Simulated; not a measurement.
## A trial form of ZrS2

Method: DFT PBE, scalar-relativistic, plane waves, PAW. Cutoff 420 eV, Gaussian smearing, Γ-centred meshes. In-plane cell and atoms relax first on a coarse mesh and then on a converged one. The steps can't lower the symmetry of their start. No spin polarisation.

The guess for ZrS2 was made by a generator: species swapped into a sheet modelled on a layer of NdS2, with Zr on the Nd sites. The dimensions are guesses.

The sheet is periodic along a and b; c holds vacuum.

```
CELL_PARAMETERS angstrom
3.80892 0.00000 0.00000
-1.90446 3.29862 0.00000
0.00000 0.00000 17.00000
ATOMIC_POSITIONS crystal
Zr 0.00000 0.00000 0.50000
S 0.66667 0.33333 0.58167
S 0.33333 0.66667 0.41833
```

Energies over the elements count from the elements' standard structures at the same level, with no fitted energy shifts.

Problem. What does it relax into?

Solution. The symmetry stays p-3m1 (No. 72). The area per atom shrinks by 6.4 %, from 4.2 to 3.9 Å². The shortest distance goes from 2.60 Å (Zr–S) to 2.57 Å (Zr–S). The program sets the height of the box itself, so the height of the cell differs between start and end. In-plane cell: a = 3.685 Å, b = 3.685 Å, γ = 120.0°, thickness 2.90 Å between the outermost nuclei. Zr at height 1.45 Å has 6 S at 2.57 Å; S at height 2.90 Å has 3 Zr at 2.57 Å.

```cif
data_structure
_symmetry_space_group_name_H-M 'P 1'
_symmetry_Int_Tables_number 1
_cell_length_a 3.6852
_cell_length_b 3.6852
_cell_length_c 29.3534
_cell_angle_alpha 90.000
_cell_angle_beta 90.000
_cell_angle_gamma 120.000
_cell_volume 345.24
loop_
_atom_site_label
_atom_site_type_symbol
_atom_site_fract_x
_atom_site_fract_y
_atom_site_fract_z
_atom_site_occupancy
Zr1 Zr 0.00000 0.00000 0.28957 1
S1 S 0.66667 0.33333 0.33891 1
S2 S 0.33333 0.66667 0.24024 1
```

Problem. How does it come out in energy, and is it a metal?

Solution.

| Property | Result |
| --- | --- |
| Energy over the elements | −1.564 eV/atom |
| Gap on the 12×12×1 mesh of the 3-atom cell | 1.20 eV |

A negative formation energy is needed for stability but isn't enough: competing phases decide.

The last run used Gaussian smearing of 0.02 eV. Kohn–Sham gaps at this level usually fall short of measured ones. The reference form of S is held partly by dispersion forces, which this level lacks. A later test with randomly moved atoms came back to the same energy, though modes that don't fit the test's cell weren't probed.

Wall-clock times with 3 atoms in the input, where recorded: PBE single point, 7.1 s; PBE cell relaxation (2 runs), 42 to 90 s each. They ran on one thread of Arm Neoverse N1. Launch command: `dft run input.yaml --threads 1 --pin off --max-ram 2560MiB --backend cpu --events-out ev --progress --plain --runs-dir out`. The times give a sense of scale, and aren't a controlled comparison. The hosts were shared, so the times are rough. The program was a development build.
